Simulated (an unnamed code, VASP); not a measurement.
# MgO in two plane-wave programs, part 2 of 2

Wanted: the spread between two codes on one cell, functional and k mesh. The cell is taken from a series of runs on this material, whose earlier steps may have relaxed, scaled, displaced or heated it; both programs get it as it stands.

VASP 6.6.1 and the unnamed code.

So far. Step 2 (unnamed code: single point, HSE06): The run ends at a pressure of 6.56 GPa.

### Step 3. VASP: single point, HSE06

Level of this step: HSE06; plane waves and PAW (Mg, O) (VASP).

The same cell, functional, mesh and smearing now go to VASP, with its own data sets.

Lines of VASP's logs that name or quote its potential files are left out.

The run reads the wave functions of an earlier VASP run, which isn't shown here.

Contents of INCAR:

```
SYSTEM = MgO
PREC = Accurate
ENCUT = 520
EDIFF = 1E-06
NELM = 100
ISMEAR = -1
SIGMA = 0.02
LREAL = .FALSE.
ALGO = Normal
LHFCALC = .TRUE.
AEXX = 0.25
GGA = PE
HFSCREEN = 0.208
LASPH = .TRUE.
NBANDS = 14
PRECFOCK = Fast
LORBIT = 11
LWAVE = .FALSE.
LCHARG = .FALSE.
KPAR = 8
ISIF = 2
```

Contents of POSCAR:

```
MgO
1.0
    2.8911218600      0.0000000000      0.0000000000
    0.0000000000      2.8911218600      0.0000000000
    0.0000000000      0.0000000000      4.2995143568
Mg O
2 2
Direct
    0.0000000000      0.0000000000      0.0000000000
    0.5000000000      0.5000000000      0.5000000000
    0.0000000000      0.0000000000      0.5000000000
    0.5000000000      0.5000000000      0.0000000000
```

Contents of KPOINTS:

```
Automatic mesh
0
Gamma
6 6 5
0 0 0
```

PAW data sets: Mg and O (PBE family, release 64).

Command:

```sh
> mpirun -np 8 vasp_std
```

Numbers of over 12 decimals in the logs are rounded to 6 here.

Log:

```text
[banner, memory and clock lines left out]
running    8 mpi-ranks, on    1 nodes
 distrk:  each k-point on    1 cores,    8 groups
 distr:  one band on    1 cores,    1 groups

 POSCAR found type information on POSCAR MgO
 POSCAR found :  2 types and       4 ions
|                                                                             |
|           W    W    AA    RRRRR   N    N  II  N    N   GGGG   !!!           |
|           W    W   A  A   R    R  NN   N  II  NN   N  G    G  !!!           |
|           W    W  A    A  R    R  N N  N  II  N N  N  G       !!!           |
|           W WW W  AAAAAA  RRRRR   N  N N  II  N  N N  G  GGG   !            |
|           WW  WW  A    A  R   R   N   NN  II  N   NN  G    G                |
|           W    W  A    A  R    R  N    N  II  N    N   GGGG   !!!           |
|                                                                             |
|     For optimal performance we recommend to set                             |
|       NCORE = 2 up to number-of-cores-per-socket                            |
|     NCORE specifies how many cores store one orbital (NPAR=cpu/NCORE).      |
|     This setting can greatly improve the performance of VASP for DFT.       |
|     The default, NCORE=1 might be grossly inefficient on modern             |
|     multi-core architectures or massively parallel machines. Do your        |
|     Unfortunately you need to use the default for GW and RPA                |
|     calculations (for HF NCORE is supported but not extensively tested      |
|     yet).                                                                   |
|                                                                             |

 LDA part: xc-table for (Slater+PW92), standard interpolation
 found WAVECAR, reading the header
 POSCAR, INCAR and KPOINTS ok, starting setup
 FFT: planning ... GRIDC
 FFT: planning ... GRID_SOFT
 FFT: planning ... GRID
 reading WAVECAR
 the WAVECAR file was read successfully
 initial charge from wavefunction
 entering main loop
       N       E                     dE             d eps       ncg     rms          rms(c)
DAV:   1    -0.283530130952E+02   -0.28353E+02   -0.38533E-01   840   0.578E+00    0.418E-01
DAV:   2    -0.283567066175E+02   -0.36935E-02   -0.96947E-03   918   0.722E-01    0.269E-01
DAV:   3    -0.283557254275E+02    0.98119E-03   -0.51576E-04   954   0.194E-01    0.169E-01
DAV:   4    -0.283554756096E+02    0.24982E-03   -0.11249E-04   900   0.983E-02    0.107E-01
DAV:   5    -0.283553834167E+02    0.92193E-04   -0.24405E-05   906   0.604E-02    0.622E-02
DAV:   6    -0.283553523789E+02    0.31038E-04   -0.12497E-05   882   0.439E-02    0.352E-02
DAV:   7    -0.283553419092E+02    0.10470E-04   -0.37133E-06   882   0.238E-02    0.205E-02
DAV:   8    -0.283553386956E+02    0.32136E-05   -0.12286E-06   480   0.134E-02    0.123E-02
DAV:   9    -0.283553378882E+02    0.80737E-06   -0.58124E-07   438   0.978E-03
   1 F= -.28355338E+02 E0= -.28355338E+02  d E =-.220330E-11
```

From OUTCAR (step 3):

```text
ion  position               nearest neighbor table
   1  0.000  0.000  0.000-   4 2.04   4 2.04   4 2.04   4 2.04   3 2.15   3 2.15   2 2.97   2 2.97
                             2 2.97   2 2.97   2 2.97   2 2.97   2 2.97   2 2.97
   2  0.500  0.500  0.500-   3 2.04   3 2.04   3 2.04   3 2.04   4 2.15   4 2.15   1 2.97   1 2.97
                             1 2.97   1 2.97   1 2.97   1 2.97   1 2.97   1 2.97
   3  0.000  0.000  0.500-   2 2.04   2 2.04   2 2.04   2 2.04   1 2.15   1 2.15
   4  0.500  0.500  0.000-   1 2.04   1 2.04   1 2.04   1 2.04   2 2.15   2 2.15

  LATTYP: Found a simple tetragonal cell.
 ALAT       =     2.8911218600
 C/A-ratio  =     1.4871439410

 Subroutine GETGRP returns: Found 16 space group operations
 (whereof 16 operations were pure point group operations)

The static configuration has the point symmetry D_4h.

 Found     30 irreducible k-points:

   k-points           NKPTS =     30   k-points in BZ     NKDIM =    180   number of bands    NBANDS=     14

   dimension x,y,z NGX =    24 NGY =   24 NGZ =   32
   dimension x,y,z NGXF=    48 NGYF=   48 NGZF=   64

   ENCUT  =  520.0 eV  38.22 Ry    6.18 a.u.   5.38  5.38  7.99*2*pi/ulx,y,z

   NELECT =      16.0000    total number of electrons

 k-points in reciprocal lattice and weights: Automatic mesh
   0.00000000  0.00000000  0.00000000       0.006
   0.16666667  0.00000000  0.00000000       0.022
   0.33333333  0.00000000  0.00000000       0.022
   0.50000000  0.00000000  0.00000000       0.011
   0.16666667  0.16666667  0.00000000       0.022
   0.33333333  0.16666667  0.00000000       0.044
   0.50000000  0.16666667  0.00000000       0.022
   0.33333333  0.33333333  0.00000000       0.022
   0.50000000  0.33333333  0.00000000       0.022
[...]
0.50000000  0.33333333  0.40000000       0.044
   0.50000000  0.50000000  0.40000000       0.011

  exchange ACFDT corr.  =         0.00000000  see jH, gK, PRB 81, 115126

 average (electrostatic) potential at core
       1 -30.3335       2 -30.3335       3 -63.1383       4 -63.1383

 E-fermi :   2.7313

 k-point     1 :       0.0000    0.0000    0.0000
  band No.  band energies     occupation
    ...
      4       0.8450      2.00000
      5       0.8450      2.00000
      6       2.1741      2.00000
      7       2.1741      2.00000
      8       2.3003      2.00000
      9       9.0581      0.00000
     10      13.5143      0.00000
     11      14.6399      0.00000
     12      17.5826      0.00000
     13      19.8785      0.00000
    ...

 k-point     2 :       0.1667    0.0000    0.0000
  band No.  band energies     occupation
    ...
      4      -0.0414      2.00000
      5       0.9333      2.00000
      6       1.0525      2.00000
      7       2.0445      2.00000
      8       2.0876      2.00000
      9      10.1370      0.00000
     10      14.2157      0.00000
     11      15.6666      0.00000
     12      17.2529      0.00000
     13      18.2384      0.00000
    ...

 k-point     3 :       0.3333    0.0000    0.0000
  band No.  band energies     occupation
    ...
      4      -1.2438      2.00000
      5      -0.7705      2.00000
      6       1.1771      2.00000
      7       1.2401      2.00000
      8       1.8471      2.00000
      9      12.1382      0.00000
     10      14.9591      0.00000
     11      16.3600      0.00000
     12      16.5051      0.00000
     13      17.4140      0.00000
    ...

  Total        2.2952520      2.2952520     -0.3568468      0.0000000      0.0000000      0.0000000
  in kB      102.3266484    102.3266484    -15.9089019      0.0000000      0.0000000      0.0000000
  external PRESSURE =      62.9147983 kB  Pullay stress =       0.0000000 kB

  energy-cutoff  :      520.00
  volume of cell :       35.94
      direct lattice vectors                 reciprocal lattice vectors
     2.891121860  0.000000000  0.000000000     0.345886493  0.000000000  0.000000000
     0.000000000  2.891121860  0.000000000     0.000000000  0.345886493  0.000000000
     0.000000000  0.000000000  4.299514357     0.000000000  0.000000000  0.232584408

 POSITION                                       TOTAL-FORCE (eV/Angst)
 -----------------------------------------------------------------------------------
      0.00000      0.00000      0.00000        -0.000000      0.000000      0.000000
      1.44556      1.44556      2.14976         0.000000     -0.000000     -0.000000
      0.00000      0.00000      2.14976        -0.000000      0.000000      0.000000
      1.44556      1.44556      0.00000        -0.000000      0.000000      0.000000
 -----------------------------------------------------------------------------------
    total drift:                                0.000257      0.000153      0.000140

  FREE ENERGIE OF THE ION-ELECTRON SYSTEM (eV)
  ---------------------------------------------------
  free  energy   TOTEN  =       -28.3553378882 eV

  energy  without entropy=      -28.3553378882  energy(sigma->0) =      -28.35533789

 total charge
# of ion       s       p       d       tot
------------------------------------------
    1        0.151   0.192   0.087   0.430
    2        0.151   0.192   0.087   0.430
    3        1.548   3.610   0.000   5.158
    4        1.548   3.610   0.000   5.158
--------------------------------------------------
tot          3.398   7.604   0.173  11.175

[... 3 further parts left out ...]
```

The run ends at a pressure of 6.29 GPa.

### Step 4. Side by side

Known differences besides the potentials themselves: exact exchange at q = 0 is treated differently, which shows on coarse meshes; VASP keeps PBE cores, the unnamed code makes them for the functional; the data sets hold 32 valence electrons in the unnamed code (on its PAW soft_1 files) and 16 in VASP; the cutoff is 600 eV in the unnamed code and 520 eV in VASP; VASP takes a coarser grid for exact exchange (PRECFOCK = Fast). Total energies have different zeros and are not compared.

Compared:

```tsv
quantity	unnamed code	VASP	difference
pressure (GPa)	6.56	6.29	+0.27
gap on the k mesh (eV)	6.806	6.758	+0.049
```

A gap on the mesh is an upper bound, since the band edges may lie between its points.

### Step 5. What came out

| Property | Result |
| --- | --- |
| difference in gap on the k mesh (single point, HSE06) | 0.049 eV |

The difference in gap on the k mesh is 0.049 eV (single point, HSE06), within the 0.08 eV picked in this series as the mark of a large difference. The data sets hold unlike numbers of valence electrons (32 in the unnamed code and 16 in VASP), so part of the differences may come from the potentials. Such differences can come from data sets, numerical settings and the points named under the comparisons, not from the functional's error against experiment.

[Lines on the potential files, build, host, timing and source positions are cut from VASP's logs without a mark.]

[Logs are printed without paths, hosts, clocks, repeated set-up lines and the standing remarks that a program may print on its own settings, such as how far it seeks lower states.]

[Hosts, paths, dates, database ids (printed as entryN), source tags and the programs' standing remarks are cut or masked in the printed files.]

[VASP runs that did not converge can be left out without a line of their own.]
